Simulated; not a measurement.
**From a trial cell to the properties of GdBi in the zincblende structure**

Level of theory: DFT, PBE+U (U_eff = 6 eV on Gd 4f), scalar-relativistic, collinear spin; plane waves to 420 eV with PAW datasets, Γ-centred 6×6×3 mesh, 0.05 eV Gaussian smearing. The datasets are the program's generated set soft_2.

This is a trial structure: such lanthanide and actinide compounds mostly take the rock-salt structure.

The first cell:

```
Gd Bi
1.0
     0.00000    3.46031    3.46031
     3.46031    0.00000    3.46031
     3.46031    3.46031    0.00000
Gd Bi
1 1
Direct
  0.00000 0.00000 0.00000
  0.25000 0.25000 0.25000
```

Moments typed, the run going on from the state of an earlier one (μB, in the order of the atoms): 7.0, 0.0.

The first steps of the search for zero pressure:

```tsv
run	level	k-mesh	kind	V (Å³/atom)	P (GPa)	gap on the mesh (eV)	largest moment (μB)
1	PBE+U	6×6×6	fixed cell	41.43	3.9	1.00	7.05
2	PBE+U	6×6×6	fixed cell	42.52	2.8	1.03	7.05
```

Q: At which volume does PBE+U reach zero pressure?

A: 45.75 Å³/atom, about 10.4 % over the start.

The steps that followed:

```tsv
run	level	k-mesh	kind	V (Å³/atom)	P (GPa)	E − E(final) (meV/atom)	gap on the mesh (eV)	largest moment (μB)
3	PBE+U	6×6×6	fixed cell	45.89	-0.1	9.5	1.11	7.07
4	PBE+U	6×6×6	fixed cell	45.75	0.0	9.5	1.11	7.07
5	PBE+U	6×6×3	shape and atoms relaxed, volume fixed, new magnetic order	45.75	0.0	0.0	1.19	7.13
```

The final structure (symmetry read at 0.01 Å). Symmetry: F-43m, No. 216, cubic system. The conventional cell has a = 7.153 Å, b = 7.153 Å, c = 7.153 Å, α = 90.00°, β = 90.00°, γ = 90.00°. Gd (site symmetry -43m) has 4 Bi at 3.10 Å as nearest neighbours. Bi (site symmetry -43m) is surrounded by 4 Gd at 3.10 Å. (Neighbours are counted to 15 % beyond the shortest distance.)

Of 4 converged starts of the open shells, 4 reached the lowest state found. Among 5 magnetic starts the lowest energy, to 0.5 meV/atom, came from: antiferromagnetic, doubled cell, propagation vector (0, 1/2, 1/2). The next state (antiferromagnetic, doubled cell, propagation vector (0, 0, 1/2)) lies 2.6 meV/atom higher. At the final geometry the gap, band path included, is 1.19 eV and the site spin moments are Gd 7.13, -7.13 μB. The equation of state gives B0 = 32 GPa and B0′ = 4.1. The runs in the table took roughly 2 core-minutes.

**Why it comes out so.**

Hund's first rule gives Gd³⁺ with 7 f electrons 7 unpaired spins, a spin moment of 7 μB; the run has 7.13 μB on Gd (atomic spheres) and 7.02 f electrons on orthogonalised orbitals. The moment is close to the ion's, so in this run the shell is localised and nearly fully polarised.

No spin–orbit coupling, a notable omission for heavy elements. The run wasn't fully tested for a lower electronic state. Site moments are of spin, integrated over atomic spheres.
